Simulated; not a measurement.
An input:

```yaml
crystal:
  lattice:
    - [-1.8225418969, 2.2199458078, 1.6274670949]
    - [2.2199458078, -1.8225418969, 1.6274670949]
    - [3.6802980219, 3.6802980219, -0.8996211041]
  atoms:
    - { symbol: Zr, position: [0.0416033148, 0.9583966852, 1.0] }
    - { symbol: Zr, position: [0.7083966852, 0.2916033148, 0.5] }
hamiltonian:
  xc: rpbe
  pseudopotentials:
    kind: paw
    paw:
      Zr: "pseudopotentials/Zr.paw"
basis:
  ecutwfc: 420
  fft_grid_basis: typed
kpoints:
  mp_grid: { grid: [13, 13, 7], shift: [0, 0, 0] }
magnetization:
  spin_polarized: false
scf:
  occupations: { method: fermi_dirac, width: 0.1 }
  lower_state_search: "off"
output:
  stress: true
```

Output

```
Engine: dft, x86_64-unknown-linux-gnu
Pseudopotentials: kind: paw
Pseudopotential: Zr, paw, valence charge 12, recommended cutoff 420 eV (normal) 
Functional definition: RPBE
  parameter kappa = 0.804
  parameter beta = 0.06672455060314922
  exchange = rpbe_x(kappa = kappa, mu = beta*pi^2/3)
  correlation = pbe_c(beta = beta)
Crystal: 2 atoms, lattice volume = 49.871 Å³
Basis set: ecut = 420 eV, 989 PW (Γ)
Bands: 16, of which v1, the nominal top of the filled ones, is band 12 counted from 1 (11 counted from 0)
Symmetry: 4 space group operations
Space group: C2/c (ITA 15), of the structure as read, at distance tolerance 3.7e-5 Å
k-points: 322 of 1183
Non-local potential: Zr, projectors of the file, l = 0: 3, l = 1: 2, l = 2: 2, l = 3: 2
PAW form: soft (Blöchl's): semilocal exchange-correlation on the pseudo side does not see the compensation charge
PAW frozen core: Zr, regenerated for the run's functional, and the local potential with it (the file was generated under x = pbe(κ = 0.804, μ = 0.2195149727645171), c = pbe(β = 0.06672455060314922))
PAW one-centre angular grid: Zr, 590 points (default); XC on 64 Gauss nodes
Initial density: superposition of atomic densities (neutral atoms: chi_scale 0, normalization atom), corrected by the library's trained network
Initial wavefunctions: pseudopotential atomic-orbital guess
Functional: x = rpbe, c = pbe(β = 0.06672455060314922)
SCF iter   1: F=—  HF=-8381.349340 eV  |F-HF|=—  |Δ(HF+E_count)|=         —  Δρ=3.78e-3  dr2=4.25e-3  ethr=1.77e-3  ⟨swp⟩=4.6  Hψ=21799  notcnv=0
SCF iter   2: F=—  HF=-8381.348351 eV  |F-HF|=—  |Δ(HF+E_count)|=   9.90e-4  Δρ=2.27e-3  dr2=1.73e-3  ethr=1.77e-5  ⟨swp⟩=2.0  Hψ=10405  notcnv=0
SCF iter   3: F=—  HF=-8381.348601 eV  |F-HF|=—  |Δ(HF+E_count)|=   2.50e-4  Δρ=3.66e-4  dr2=5.41e-5  ethr=7.21e-6  ⟨swp⟩=2.1  Hψ=6955  notcnv=0
SCF iter   4: F=—  HF=-8381.348590 eV  |F-HF|=—  |Δ(HF+E_count)|=   1.11e-5  Δρ=7.93e-5  dr2=3.69e-6  ethr=2.25e-7  ⟨swp⟩=2.9  Hψ=9199  notcnv=0
SCF iter   5: F=—  HF=-8381.348590 eV  |F-HF|=—  |Δ(HF+E_count)|=   1.59e-7  Δρ=2.07e-5  dr2=1.40e-7  ethr=1.54e-8  ⟨swp⟩=2.0  Hψ=6507  notcnv=0
SCF iter   6: F=-8381.348590 eV  HF=-8381.348590 eV  |F-HF|=2.19e-9  |Δ(HF+E_count)|=   7.79e-9  Δρ=3.70e-6  dr2=6.30e-9  ethr=4.17e-10  ⟨swp⟩=4.0  Hψ=17491  notcnv=0
SCF 1 converged in 6 iterations: F = -8381.348590 eV  dr2 = 6.30e-9
SCF converged after 6 iterations
Free energy (F): -8381.348590 eV
Harris-Foulkes:  -8381.348590 eV  (|F-HF|=2.19e-9)
Internal energy: -8381.274941 eV  (E = F + TS)
E sigma→0 (E₀):  -8381.311765 eV
Entropy (-TS):   -0.073649 eV (-36.825 meV/atom)
Fermi energy:    12.990146 eV
--- Per-component energies (eV) ---
  E_band       = -219.734567
  E_kinetic    = 661.472270
  E_local      = -1315.784995  (includes V_loc(G=0)·N_el)
  E_nonlocal   = 158.878384
  E_hartree    = 407.166009
  E_xc         = -322.132083
  E_vxc        = -379.393032  (∫ρ·V_xc dr)
  E_paw        = -5920.963625  (= ΣΔE_a)
  E_vpaw       = -159.237182  (= ΣTr[D̂ρ^β])
  E_aug_tail   = 0.000049  (compensation charges beyond the density's cutoff)
  E_ewald      = -2049.755694
  E_core_change = -0.155255  (= ΣΔE_core)
  E_smearing   = -0.073649  (= −TS)
  E_closure    = 0.000000  (closes the sum)
  Σ components = -8381.348590   (vs F -8381.348590, Δ=0.00e0)
--- Stress (GPa, compression-positive) ---
       -3.279518      -0.083497       0.014691
       -0.083497      -3.279518       0.014691
        0.014691       0.014691      -3.274570
  P = ⅓ Tr σ = -3.2779 GPa (-32.779 kbar)
```

Time and hardware: the RPBE equation of state behind this (2 atoms in its input) took 3 s (wall time) on 2 threads of Intel Xeon 6975P-C (Granite Rapids). The host was shared, so the time is rough. The program was a development build.
